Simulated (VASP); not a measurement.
Wanted: the native input for a VASP 6.6.1 run.

```yaml
Task: single point
Functional: r2SCAN
Potentials_or_basis: VASP PAW PBE potentials, release 64 (Zn, Cd, S)
Cutoff: 520 eV
k_mesh: 8 × 8 × 8
Occupations: gaussian, width 0.01 eV
Spin: no spin polarisation
Dipole_correction: no
Further_INCAR_settings: ALGO = Normal; EDIFF = 1e-07; NBANDS = 26
```

The system is ZnCdS2.

```
Zn Cd S
1.0
     1.98358    1.14522    6.80163
    -1.98358    1.14522    6.80163
     0.00000   -2.29044    6.80163
Zn Cd S
1 1 2
Cartesian
  1.9836 1.1452 6.7825
  0.0000 0.0000 10.1458
  0.0000 0.0000 7.5600
  0.0000 0.0000 18.0219
```

The cell was built by a generator and needn't be a form met in nature.

The cell isn't the ideal one: uniaxial_z strain +3.6%.

These files were run (other wordings do the same):

POSCAR

```
ZnCdS2
1.0
    1.9835785193      1.1452195920      6.8016347687
   -1.9835785193      1.1452195920      6.8016347687
    0.0000000000     -2.2904391842      6.8016347687
Zn Cd S
1 1 2
Direct
    0.9990637833     -0.0009362167     -0.0009362167
    0.4972253952      0.4972253952      0.4972253952
    0.3704978152      0.3704978152      0.3704978152
    0.8832130062      0.8832130062      0.8832130062
```

INCAR.step1

```
PREC = Accurate ; ENCUT = 520
ISMEAR = 0 ; SIGMA = 0.01
LREAL = False ; LASPH = True
NELM = 100 ; NBANDS = 26
GGA = PE ; ALGO = Normal
EDIFF = 1E-4 ; LWAVE = True
LCHARG = False
```

INCAR.step2

```
PREC = Accurate ; ENCUT = 520
EDIFF = 1E-7 ; ISMEAR = 0
SIGMA = 0.01 ; LREAL = False
LASPH = True ; NELM = 100
ALGO = Normal ; ISIF = 2
LWAVE = False ; LCHARG = False
METAGGA = R2SCAN ; LMIXTAU = True
NBANDS = 26 ; ISTART = 1
```

KPOINTS

```
regular mesh
0
Gamma
  8 8 8
```

Potentials or basis: VASP PAW PBE potentials, release 64 (Zn, Cd, S).

Launch:

```bash
$ cat potpaw_PBE.64/Zn/POTCAR potpaw_PBE.64/Cd/POTCAR potpaw_PBE.64/S/POTCAR > POTCAR
$ cp INCAR.step1 INCAR
$ mpirun -np 1 vasp_std > vasp.out
$ cp INCAR.step2 INCAR
$ mpirun -np 1 vasp_std > vasp.out
```

Results of the run:

```yaml
Pressure: -2.2 GPa
Largest_force: 0.030 eV/Å
Band_gap_on_the_k_mesh: 1.62 eV, direct
```

Caveat: the PAW data sets were made with another functional, which shifts forces and pressure a little.

Run time: 26 min on 1 thread of Intel(R) Xeon(R) Platinum 8259CL CPU @ 2.50GHz (Skylake/Cascade Lake), with other jobs on the host, peak memory 0.53 GiB.
